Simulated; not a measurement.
## Is this Sr3Ta structure a true minimum?

All numbers below come from DFT PBE, scalar-relativistic, plane waves, PAW. Plane waves to 420 eV, a k mesh through Γ of 10×10×10 on the computed 4-atom cell and Gaussian smearing (0.10 eV); no spin polarisation.

The cell below (4 atoms, Pm-3m (No. 221)) is relaxed within its symmetry. It is a trial structure, and others of Sr3Ta can lie lower.

```xyz
4
Lattice="5.2813 0.0000 0.0000 0.0000 5.2813 0.0000 0.0000 0.0000 5.2813" Properties=species:S:1:pos:R:3 pbc="T T T"
Sr    0.0000    2.6406    2.6406
Sr    2.6406    0.0000    2.6406
Sr    2.6406    2.6406    0.0000
Ta    0.0000    0.0000    0.0000
```

For the test a repeat of it with 8 atoms was strained at random by about 1.5 %, the atoms were moved at random (σ = 0.05 Å), and all was relaxed without symmetry on a coarse k mesh with 0.1 eV smearing.

For metals, differences of a few meV/atom aren't resolved. Spin–orbit coupling is left out.

Is the structure stable against such a distortion?

It returns to Pm-3m (No. 221), within 1 meV/atom of the start's energy. So it is a local minimum, stable against the distortions that fit this cell and this draw; softer or longer ones aren't excluded.

Cost: 3 runs of about 1.7 core-minutes in all, on AMD EPYC 7B13 (Zen 3) (shared hosts).